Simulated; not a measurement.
Trial structure of SnSe₃, not yet relaxed:

```
Sn Se
1.0
     5.31136    0.00000    0.00000
     0.00000    5.31136    0.00000
     0.00000    0.00000    4.15552
Sn Se
1 3
Cartesian
  2.6557 2.6557 2.0778
  0.0000 0.0000 2.0778
  0.0000 2.6557 0.0000
  2.6557 0.0000 0.0000
```

Level of theory: DFT PBE, scalar-relativistic, plane waves, PAW. Cutoff 420 eV; k points 4×4×4 on the computed 4-atom cell (Γ-centred); Gaussian smearing, width 0.10 eV; no spin polarisation.

Formation energies are uncorrected and refer to the elements' standard structures at the same level. The references include grey tin.

Question: Estimate its pressure, forces and energy as it stands.

Answer: The pressure is -7.8 GPa (the mean over three directions, positive in compression), the largest force is 0.00 eV/Å (symmetry fixes the atoms), and the energy is +0.45 eV/atom against the elements. The shortest distance is 3.37 Å.

Question: How much does it gain on relaxing, and where does it end?

Answer: Relaxing gains about 0.25 eV/atom (the start's value is from the coarse mesh, so the gain is rough) in 15 ionic steps and ends at +0.20 eV/atom on the finer mesh. The symmetry stays P4/mmm (No. 123). The volume per atom shrinks by 22.6 %, from 29.3 to 22.7 Å³. The shortest distance goes from 3.37 Å (Sn–Se and Se–Se) to 3.09 Å (Sn–Se and Se–Se). Conventional cell: a = 5.030 Å, c = 3.589 Å. Sn is surrounded by 8 Se at 3.09 Å, 4 Se at 3.56 Å and 2 Sn at 3.59 Å; Se on a site of symmetry 4/mmm is surrounded by 8 Se at 3.09 Å, 4 Sn at 3.56 Å and 2 Se at 3.59 Å; Se on a site of symmetry mmm is surrounded by 4 Se at 3.09 Å, 4 Sn at 3.09 Å and 6 Se at 3.56–3.59 Å.

The last run used a 10×10×14 mesh (in the run's order of axes) for its 4-atom cell and Gaussian smearing of 0.10 eV. The reference form of Se is held partly by dispersion forces, which this level lacks. The relaxation can't lower the symmetry of the start. A structure relaxed within its symmetry needn't be a true minimum. Another cell of SnSe3 relaxed alike, in I4/mmm, lies 148 meV/atom lower, so this cell isn't the stable form at this level.

Wall time of the runs with 4 atoms in the input, where recorded: PBE single point, 4.5 s; PBE cell relaxation (4 runs), 21 s to 9.2 min each. They ran on one thread of Arm Neoverse V1. Launch command: `dft run input.yaml --threads 1 --pin off --max-ram 2560MiB --backend cpu --events-out ev --progress --plain --runs-dir out`. Each time covers all that its run computed. The hosts were shared with other jobs. The program was a development build.
